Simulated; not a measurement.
**LaS (WC-type structure)**

The computed numbers are results of r²SCAN, scalar-relativistic (no spin polarisation) in a plane-wave PAW code at 500 eV, 10×10×10 k-mesh, Gaussian smearing of 0.05 eV. The datasets are the program's generated set soft_2.

```
La S
1.0
     3.97896    0.00000    0.00000
    -1.98948    3.44588    0.00000
     0.00000    0.00000    3.79188
La S
1 1
Direct
  0.00000 0.00000 0.00000
  0.66667 0.33333 0.50000
```

This is a trial structure; measured cells of the compound in the Crystallography Open Database are in space group Fm-3m (rock salt).

Cell and atoms are those of this level's equilibrium.

Path: Γ–M–K–Γ–A–L–H–A | L–M | H–K, with Γ = (0.000, 0.000, 0.000), M = (0.500, 0.000, 0.000), K = (0.333, 0.333, 0.000), A = (0.000, 0.000, 0.500), L = (0.500, 0.000, 0.500), H = (0.333, 0.333, 0.500) in reciprocal vectors of the calculation's cell.

Is it a metal or an insulator, and if it has a gap, where are the band edges on this path?

A metal: bands cross the Fermi level.

Bands as a text map, energy in eV from the Fermi level (dashes), each leg drawn with the same width:
```
  2.86 |**  *  *** **    ** ****  *   **              **         **     *  
  2.57 |          *  ****       **     *                                 **
  2.29 |*******************************************************************
  2.00 |    ***************            *****************  *****************
  1.71 |*******************************************************************
  1.43 |      *******  *       *  *  ********    ** ***** ***************  
  1.14 |     *      ***         **  * *                * *              ***
  0.86 | ****          *  ***  ** ****     *********    ****       ***     
  0.57 |*               **   **  *   *    *             *   *         **   
  0.29 |             ***              *  *          *        *          ***
  0.00 |------------*---*-------*------**------------***------*------------
 -0.29 |           *     *                                                 
 -0.57 |          *       *    *                               *           
 -0.86 |   ***   *                                              *          
 -1.14 |  *   ***          *  *                                  **        
 -1.43 |**                  **                                             
 -1.71 |                                                                   
 -2.00 |                                                                   
 -2.29 |                                                                   
 -2.57 |                                                                   
 -2.86 |                                                                   
 -3.14 |***                 **                   **                *       
 -3.43 |   *******         *  *                **  **           *** *      
 -3.71 |*****     *     **************        *      *****     *     *     
 -4.00 | *   ***** **  ***  *         **     *         *      *****   *    
 -4.29 |  *       ******   *            **  *               **         ****
 -4.57 |   *                    *         **      *   *   **       ******  
 -4.86 |    *             *                 ****** ***                 * * 
        Γ      M      K      Γ      A      L      H      AL       MH      K
```

With 17 valence electrons in the calculation's cell and no magnetic order, the bands, two electrons each, can't all be full or empty: band theory demands a metal. (Only strong correlation, outside this picture, could make a Mott insulator of it.) A formal count (La³⁺, S²⁻) leaves 1 electron a formula unit beyond the anions' closed shells. It goes into the bands above the anion p states, which fits the metal found.

Cost: 35 s on 2 threads of Arm Neoverse V2 (shared host), peak memory 0.52 GiB.

Spin–orbit coupling, which matters for such heavy elements, is left out. Spin polarisation wasn't tried.
